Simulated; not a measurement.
All numbers below come from DFT PBE, scalar-relativistic, plane waves, PAW. All cells share a 420 eV cutoff and Γ-centred k meshes spaced at most about 0.3 Å⁻¹ (about 0.25 or finer for metals, 2π included). No spin polarisation.

Formation energies are uncorrected and refer to the elements' standard structures at the same level (N₂ as a molecule).

These are static total energies at zero pressure. The comparison covers the computed candidates alone.

A search for TiSi3N4 gave 6 distinct relaxed structures. Coordination counts N atoms around Si and Ti (those within 1.25 times the shortest such distance or 1.15 times the sum of covalent radii). Cells relaxed within their symmetry can be saddle points.

Q: What is the best candidate for TiSi3N4?

A: The one with space group Pm (No. 6), reached from: a relaxed cell, shaken at random and relaxed again. It has a = 4.709 Å, b = 2.912 Å, c = 6.541 Å, β = 100.3°, 11.0 Å³/atom, no gap on the mesh. Ti has 3 N at 2.22–2.24 Å, 2 N at 2.60–2.62 Å, 2 Si at 2.63 Å and 2 Ti at 2.91 Å; Si on its first site has 4 N at 1.70–1.79 Å; Si on its second site has 3 N at 1.78–1.87 Å and 2 Ti at 2.63 Å; N on its first site is surrounded by 3 Si at 1.73–1.74 Å; 4 more sites not described. Its energy over the elements is −0.76 eV/atom. A negative formation energy is needed for stability but isn't enough: competing phases decide. An observed structure of this formula, if there is one, may be missing.

```cif
data_structure
_symmetry_space_group_name_H-M 'Pm'
_symmetry_Int_Tables_number 6
_cell_length_a 4.7092
_cell_length_b 2.9117
_cell_length_c 6.5410
_cell_angle_alpha 90.000
_cell_angle_beta 100.289
_cell_angle_gamma 90.000
_cell_volume 88.25
loop_
_atom_site_label
_atom_site_type_symbol
_atom_site_symmetry_multiplicity
_atom_site_Wyckoff_symbol
_atom_site_fract_x
_atom_site_fract_y
_atom_site_fract_z
_atom_site_occupancy
Ti1 Ti 1 a 0.93376 0.00000 0.05516 1
Si1 Si 1 b 0.97619 0.50000 0.58518 1
Si2 Si 1 b 0.46056 0.50000 0.97677 1
Si3 Si 1 a 0.43756 0.00000 0.41450 1
N1 N 1 b 0.60246 0.50000 0.51592 1
N2 N 1 a 0.41516 0.00000 0.14798 1
N3 N 1 a 0.08034 0.00000 0.45796 1
N4 N 1 b 0.09398 0.50000 0.84653 1
```

Q: How much higher is the P4/mmm structure with 9.3 Å³/atom and coordination Ti 6, Si 6 (reached from: Ti and Si ordered on rock salt sites)?

A: 0.70 eV/atom. It has no gap on its mesh.

Q: How much higher is the Cmmm structure with 9.0 Å³/atom and coordination Ti 6, Si 6 (reached from: Ti and Si ordered on rock salt sites)?

A: 0.66 eV/atom. It has no gap on its mesh.
